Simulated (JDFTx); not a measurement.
# CuO (Pm-3m) in JDFTx: notebook

One crystal, CuO, is run at these levels: PBE+U; tasks: single point.

All numbers are computed with JDFTx 1.7.0 (patched build); they aren't measurements. Logs are shortened: lines on timing, memory, paths and dates and some standing lists are left out, and cuts for length are marked. The log counts tension as positive stress, the text compression.

**1. Starting point**

The structure is cubic, space group Pm-3m (No. 221). The conventional cell has a = 2.553 Å, b = 2.553 Å, c = 2.553 Å, α = 90.00°, β = 90.00°, γ = 90.00°. Cu (site symmetry m-3m) has 8 O at 2.21 Å as nearest neighbours. O (site symmetry m-3m) is surrounded by 8 Cu at 2.21 Å.

Measurements of this composition are mostly on another form, of space group No. 15.

**2. Single point, PBE+U**

The input, CuO.in:

```
lattice \
    4.8236215721     0.0000000000     0.0000000000 \
    0.0000000000     4.8236215721     0.0000000000 \
    0.0000000000     0.0000000000     4.8236215721
coords-type Cartesian
ion Cu     0.0000000000     0.0000000000     0.0000000000 1
ion O      2.4118107861     2.4118107861     2.4118107861 1

ion-species pseudo/Cu.upf
ion-species pseudo/O.upf
elec-cutoff 46 368
elec-ex-corr gga-PBE
kpoint-folding 10 10 10
elec-smearing Fermi 0.0018374661
elec-n-bands 19
add-U Cu d 0.220496
electronic-SCF nIterations 100 energyDiffThreshold 1e-09
electronic-minimize nIterations 30 energyDiffThreshold 1e-7
converge-empty-states yes
forces-output-coords Cartesian

dump-name run.$VAR
dump End Ecomponents EigStats BandEigs Kpoints Forces Stress ElecDensity RhoAtom
```

Potentials or basis: PseudoDojo-SR-PBE-0.5-standard with smoothed tails.

Started as:

```bash
jdftx -c 1 -i CuO.in -o CuO.out
```

Log:

```text
*************** JDFTx 1.7.0 (patched build) ***************

Input parsed successfully to the following command list (including defaults):
[... the input with its defaults ...]

---------- Setting up symmetries ----------

Found 48 point-group symmetries of the bravais lattice
Found 48 space-group symmetries with basis
Applied RMS atom displacement 4.33008e-11 bohrs to make symmetries exact.

---------- Initializing the Grid ----------
R =
[      4.82362            0            0  ]
[            0      4.82362            0  ]
[            0            0      4.82362  ]
unit cell volume = 112.233
G =
[    1.30259          0          0  ]
[          0    1.30259          0  ]
[          0          0    1.30259  ]
Minimum fftbox size, Smin = [  44  44  44  ]
Chosen fftbox size, S = [  48  48  48  ]

---------- Initializing tighter grid for wavefunction operations ----------
R =
[      4.82362            0            0  ]
[            0      4.82362            0  ]
[            0            0      4.82362  ]
unit cell volume = 112.233
G =
[    1.30259          0          0  ]
[          0    1.30259          0  ]
[          0          0    1.30259  ]
Minimum fftbox size, Smin = [  32  32  32  ]
Chosen fftbox size, S = [  32  32  32  ]

---------- Exchange Correlation functional ----------
Initalized PBE GGA exchange.
Initalized PBE GGA correlation.

---------- Setting up pseudopotentials ----------
Width of ionic core gaussian charges (only for fluid interactions / plotting) set to 0

Reading pseudopotential file 'pseudo/Cu.upf':
  'Cu' pseudopotential, 'PBE' functional
  Generated using ONCVPSP code by D. R. Hamann
  19 valence electrons, 4 orbitals, 6 projectors, 1001 radial grid points, with lMax = 2
    3S    l: 0   occupation:  2.0   eigenvalue: -4.215294
    3P    l: 1   occupation:  6.0   eigenvalue: -2.651240
    3D    l: 2   occupation: 10.0   eigenvalue: -0.185165
    4S    l: 0   occupation:  1.0   eigenvalue: -0.169411
  Core radius for overlap checks: 1.70 bohrs.

Reading pseudopotential file 'pseudo/O.upf':
  'O' pseudopotential, 'PBE' functional
  Generated using ONCVPSP code by D. R. Hamann
  6 valence electrons, 2 orbitals, 5 projectors, 936 radial grid points, with lMax = 2
    2S    l: 0   occupation:  2.0   eigenvalue: -0.880572
    2P    l: 1   occupation:  4.0   eigenvalue: -0.331869
  Core radius for overlap checks: 1.39 bohrs.

Initialized 2 species with 2 total atoms.

Folded 1 k-points by 10x10x10 to 1000 k-points.

---------- Setting up k-points, bands, fillings ----------
Reduced to 56 k-points under symmetry.
Computing the number of bands and number of electrons
Calculating initial fillings.
nElectrons:  25.000000   nBands: 19   nStates: 56

----- Setting up reduced wavefunction bases (one per k-point) -----
average nbasis = 1673.215 , ideal nbasis = 1672.440

---------- Setting up ewald sum ----------
Optimum gaussian width for ewald sums = 1.714398 bohr.
Real space sum over 1331 unit cells with max indices [  5  5  5  ]
Reciprocal space sum over 2197 terms with max indices [  6  6  6  ]

---------- Allocating electronic variables ----------
Initializing wave functions:  linear combination of atomic orbitals
Note: number of bands (19) exceeds available atomic orbitals (14)
Cu pseudo-atom occupations:   s ( 2 1 )  p ( 6 )  d ( 10 )
O pseudo-atom occupations:   s ( 2 )  p ( 4 )
	FillingsUpdate:  mu: +0.791690429  nElectrons: 25.000000
LCAOMinimize: Iter:   0  F: -201.0067328287120461  |grad|_K:  1.133e-02  alpha:  1.000e+00
	FillingsUpdate:  mu: +0.622100755  nElectrons: 25.000000
LCAOMinimize: Iter:   1  F: -201.2980809863906018  |grad|_K:  5.974e-03  alpha:  3.369e-01  linmin:  1.546e-01  cgtest: -9.161e-01
LCAOMinimize: 	Bad step direction: g.d > 0.
[... 17 lines of inner loops ...]
LCAOMinimize: Iter:   8  F: -201.3967634659388750  |grad|_K:  4.450e-07  alpha:  2.615e-01  linmin:  1.792e-03  cgtest: -1.068e-01
	FillingsUpdate:  mu: +0.566323695  nElectrons: 25.000000
LCAOMinimize: Iter:   9  F: -201.3967634671094515  |grad|_K:  9.807e-08  alpha:  5.944e-01  linmin:  7.159e-03  cgtest: -4.789e-02
LCAOMinimize: Converged (|Delta F|<1.000000e-06 for 2 iters).

-------- Electronic minimization -----------
Will mix electronic density at each iteration.
	FillingsUpdate:  mu: +0.566323695  nElectrons: 25.000000
	FillingsUpdate:  mu: +0.564112449  nElectrons: 25.000000
SCF: Cycle:  0   F: -201.413545310501036   dF: -1.678e-02   |Residual|: 2.988e-02   |deigs|: 1.050e-01
	FillingsUpdate:  mu: +0.562691844  nElectrons: 25.000000
SCF: Cycle:  1   F: -201.414009247335031   dF: -4.639e-04   |Residual|: 2.023e-02   |deigs|: 1.252e-02
	FillingsUpdate:  mu: +0.563488732  nElectrons: 25.000000
SCF: Cycle:  2   F: -201.414448649421189   dF: -4.394e-04   |Residual|: 7.353e-03   |deigs|: 3.595e-03
	FillingsUpdate:  mu: +0.563617119  nElectrons: 25.000000
SCF: Cycle:  3   F: -201.414456256371182   dF: -7.607e-06   |Residual|: 1.513e-03   |deigs|: 6.849e-04
	FillingsUpdate:  mu: +0.563464940  nElectrons: 25.000000
SCF: Cycle:  4   F: -201.414457257260125   dF: -1.001e-06   |Residual|: 6.135e-04   |deigs|: 2.448e-04
	FillingsUpdate:  mu: +0.563334483  nElectrons: 25.000000
SCF: Cycle:  5   F: -201.414457277286260   dF: -2.003e-08   |Residual|: 5.367e-04   |deigs|: 1.906e-04
	FillingsUpdate:  mu: +0.563401100  nElectrons: 25.000000
SCF: Cycle:  6   F: -201.414457409060105   dF: -1.318e-07   |Residual|: 6.272e-05   |deigs|: 1.067e-04
	FillingsUpdate:  mu: +0.563402853  nElectrons: 25.000000
SCF: Cycle:  7   F: -201.414457412514992   dF: -3.455e-09   |Residual|: 3.747e-05   |deigs|: 3.568e-05
	FillingsUpdate:  mu: +0.563407711  nElectrons: 25.000000
SCF: Cycle:  8   F: -201.414457413743037   dF: -1.228e-09   |Residual|: 6.464e-06   |deigs|: 2.348e-05
	FillingsUpdate:  mu: +0.563406585  nElectrons: 25.000000
SCF: Cycle:  9   F: -201.414457413889295   dF: -1.463e-10   |Residual|: 2.475e-06   |deigs|: 2.204e-05
	FillingsUpdate:  mu: +0.563406498  nElectrons: 25.000000
SCF: Cycle: 10   F: -201.414457413907144   dF: -1.785e-11   |Residual|: 1.062e-06   |deigs|: 1.637e-05
SCF: Converged (|Delta E|<1.000000e-09 for 2 iters).

Setting wave functions to eigenvectors of Hamiltonian
Converging empty states (this may take a while): |deigs|: 2.840e-04

# Stress tensor in Cartesian coordinates [Eh/a0^3]:
[ -0.000785531            0            0  ]
[            0 -0.000785531            0  ]
[            0            0 -0.000785531  ]

# Ionic positions in cartesian coordinates:
ion Cu   0.000000000025000   0.000000000025000   0.000000000025000 1
ion O   2.411810786075000   2.411810786075000   2.411810786075000 1

# Forces in Cartesian coordinates:
force Cu   0.000000000000000   0.000000000000000   0.000000000000000 1
force O   0.000000000000000   0.000000000000000   0.000000000000000 1

# Energy components:
   Eewald =     -135.7121906176197967
       EH =       60.1534012079828457
     Eloc =     -165.3923717771532438
      Enl =      -36.1254261581946921
      Exc =      -27.5376319292833678
 Exc_core =        4.6114027076649204
       KE =       98.5611801198328692
        U =        0.0280054727262160
-------------------------------------
     Etot =     -201.4136309740442243
       TS =        0.0008264398629241
-------------------------------------
        F =     -201.4144574139071437

IonicMinimize: Iter:   0  F: -201.414457413907144  |grad|_K:        nan
IonicMinimize: None of the convergence criteria satisfied after 0 iterations.

#--- Lowdin population analysis ---
# oxidation-state Cu +0.885
# oxidation-state O -0.781

Dumping 'run.eigStats' ...
	eMin: -3.505745 at state 5 ( [ +0.000000 +0.000000 +0.500000 ] spin 0 )
	HOMO: +0.563329 at state 54 ( [ +0.400000 +0.500000 +0.500000 ] spin 0 )
	mu  : +0.563406
	LUMO: +0.563796 at state 44 ( [ +0.200000 +0.400000 +0.500000 ] spin 0 )
	eMax: +1.580132 at state 17 ( [ +0.000000 +0.300000 +0.500000 ] spin 0 )
	HOMO-LUMO gap: +0.000468
	Optical gap  : +0.011813 at state 54 ( [ +0.400000 +0.500000 +0.500000 ] spin 0 )
Done!
```

Wall time 59 s (1 thread of Arm Neoverse V1, shared host); peak memory 0.11 GiB.

What came out:

| Property | Result |
| --- | --- |
| Free energy | -5480.7666 eV |
| Pressure | 23.1 GPa |
| Band gap on the k mesh | none (metal or under the smearing width) |
| Loewdin charges | Cu +0.89; O -0.78 e |

Eigenvalues of the final occupation matrices:
| site | spin | trace | eigenvalues |
| --- | --- | --- | --- |
| atom 1 Cu | 1 | 4.87 | 0.96 0.96 0.96 1.00 1.00 |

Caveat: the atomic charges don't sum to the cell's charge; the symmetry found averages the density of an open shell, so the energy may lie above that of the true state; an odd number of electrons without spin polarisation forces a metal; a magnetic or distorted state may lie lower; the run has no spin polarisation; U without spin polarisation on a metal has little footing.

**3. Single point, PBE+U**

Edit CuO.in of step 2 so:

```diff
@@ -15,3 +15,3 @@
 elec-n-bands 19
-add-U Cu d 0.220496
+add-U Cu d 0.293995
 electronic-SCF nIterations 100 energyDiffThreshold 1e-09
@@ -22,2 +22,2 @@
 dump-name run.$VAR
-dump End Ecomponents EigStats BandEigs Kpoints Forces Stress ElecDensity RhoAtom
+dump End Ecomponents EigStats BandEigs Kpoints Forces Stress ElecDensity RhoAtom Dtot KEdensity
```

Potentials or basis: PseudoDojo-SR-PBE-0.5-standard with smoothed tails.

Started as:

```bash
jdftx -c 1 -i CuO.in -o CuO.out
```

Log:

```text
*************** JDFTx 1.7.0 (patched build) ***************

Input parsed successfully to the following command list (including defaults):
[... the input with its defaults ...]

---------- Setting up symmetries ----------

Found 48 point-group symmetries of the bravais lattice
Found 48 space-group symmetries with basis
Applied RMS atom displacement 4.33008e-11 bohrs to make symmetries exact.

---------- Initializing the Grid ----------
R =
[      4.82362            0            0  ]
[            0      4.82362            0  ]
[            0            0      4.82362  ]
unit cell volume = 112.233
G =
[    1.30259          0          0  ]
[          0    1.30259          0  ]
[          0          0    1.30259  ]
Minimum fftbox size, Smin = [  44  44  44  ]
Chosen fftbox size, S = [  48  48  48  ]

---------- Initializing tighter grid for wavefunction operations ----------
R =
[      4.82362            0            0  ]
[            0      4.82362            0  ]
[            0            0      4.82362  ]
unit cell volume = 112.233
G =
[    1.30259          0          0  ]
[          0    1.30259          0  ]
[          0          0    1.30259  ]
Minimum fftbox size, Smin = [  32  32  32  ]
Chosen fftbox size, S = [  32  32  32  ]

---------- Exchange Correlation functional ----------
Initalized PBE GGA exchange.
Initalized PBE GGA correlation.

---------- Setting up pseudopotentials ----------
[... 65 lines left out ...]
	FillingsUpdate:  mu: +0.555592491  nElectrons: 25.000000
SCF: Cycle:  4   F: -201.405767196765964   dF: -6.031e-07   |Residual|: 4.729e-04   |deigs|: 2.354e-04
	FillingsUpdate:  mu: +0.555523959  nElectrons: 25.000000
SCF: Cycle:  5   F: -201.405767233072822   dF: -3.631e-08   |Residual|: 2.934e-04   |deigs|: 1.369e-04
	FillingsUpdate:  mu: +0.555553376  nElectrons: 25.000000
SCF: Cycle:  6   F: -201.405767270555231   dF: -3.748e-08   |Residual|: 6.726e-05   |deigs|: 9.645e-05
	FillingsUpdate:  mu: +0.555558722  nElectrons: 25.000000
SCF: Cycle:  7   F: -201.405767273651406   dF: -3.096e-09   |Residual|: 1.768e-05   |deigs|: 6.152e-05
	FillingsUpdate:  mu: +0.555560589  nElectrons: 25.000000
SCF: Cycle:  8   F: -201.405767274007104   dF: -3.557e-10   |Residual|: 3.678e-06   |deigs|: 4.137e-05
	FillingsUpdate:  mu: +0.555560660  nElectrons: 25.000000
SCF: Cycle:  9   F: -201.405767274058434   dF: -5.133e-11   |Residual|: 4.735e-06   |deigs|: 3.958e-05
SCF: Converged (|Delta E|<1.000000e-09 for 2 iters).

Setting wave functions to eigenvectors of Hamiltonian
Converging empty states (this may take a while): |deigs|: 3.981e-04

# Stress tensor in Cartesian coordinates [Eh/a0^3]:
[ -0.000834342            0            0  ]
[            0 -0.000834342            0  ]
[            0            0 -0.000834342  ]

# Ionic positions in cartesian coordinates:
ion Cu   0.000000000025000   0.000000000025000   0.000000000025000 1
ion O   2.411810786075000   2.411810786075000   2.411810786075000 1

# Forces in Cartesian coordinates:
force Cu  -0.000000000000000  -0.000000000000000  -0.000000000000000 1
force O   0.000000000000000  -0.000000000000000  -0.000000000000000 1

# Energy components:
   Eewald =     -135.7121906176197967
       EH =       60.2787241016698587
     Eloc =     -165.5449946629091187
      Enl =      -36.1426133540622345
      Exc =      -27.5471752979647597
 Exc_core =        4.6114027076649204
       KE =       98.6196698365085069
        U =        0.0322720707881186
-------------------------------------
     Etot =     -201.4049052159245150
       TS =        0.0008620581339160
-------------------------------------
        F =     -201.4057672740584337

IonicMinimize: Iter:   0  F: -201.405767274058434  |grad|_K:  8.774e-42
IonicMinimize: Converged (|grad|_K<1.000000e-04).

#--- Lowdin population analysis ---
# oxidation-state Cu +0.854
# oxidation-state O -0.755

Dumping 'run.eigStats' ...
	eMin: -3.496584 at state 5 ( [ +0.000000 +0.000000 +0.500000 ] spin 0 )
	HOMO: +0.555159 at state 32 ( [ +0.100000 +0.300000 +0.500000 ] spin 0 )
	mu  : +0.555560
	LUMO: +0.555937 at state 44 ( [ +0.200000 +0.400000 +0.500000 ] spin 0 )
	eMax: +1.580862 at state 17 ( [ +0.000000 +0.300000 +0.500000 ] spin 0 )
	HOMO-LUMO gap: +0.000778
	Optical gap  : +0.012162 at state 54 ( [ +0.400000 +0.500000 +0.500000 ] spin 0 )
Done!
```

Run time: 58 s. Hardware: 1 thread of Arm Neoverse V1, shared host; peak memory 0.11 GiB.

Results:

```
Free energy            : -5480.5301 eV
Pressure               : 24.5 GPa
Band gap on the k mesh : none (metal or under the smearing width)
Loewdin charges        : Cu +0.85; O -0.76 e
```

Eigenvalues of the final occupation matrices:
```
     site  spin  trace               eigenvalues
atom 1 Cu     1   4.89  0.96 0.96 0.96 1.00 1.00
```

Caveat: the symmetry found averages the density of an open shell, so the energy may lie above that of the true state; an odd number of electrons without spin polarisation forces a metal; a magnetic or distorted state may lie lower; the run has no spin polarisation; U without spin polarisation on a metal has little footing.

**4. The reference run**

An earlier run on the cell as given: functional PBE; potentials or basis PseudoDojo-SR-PBE-0.5-standard with smoothed tails; cutoff 1252 eV; density cutoff 10014 eV; k mesh 10 × 10 × 10; occupations fermi-dirac, width 0.05 eV; no spin polarisation.

* Pressure: 20.5 GPa
* Band gap on the k mesh: none (metal or under the smearing width)
* Loewdin charges: Cu +1.00; O -0.87 e
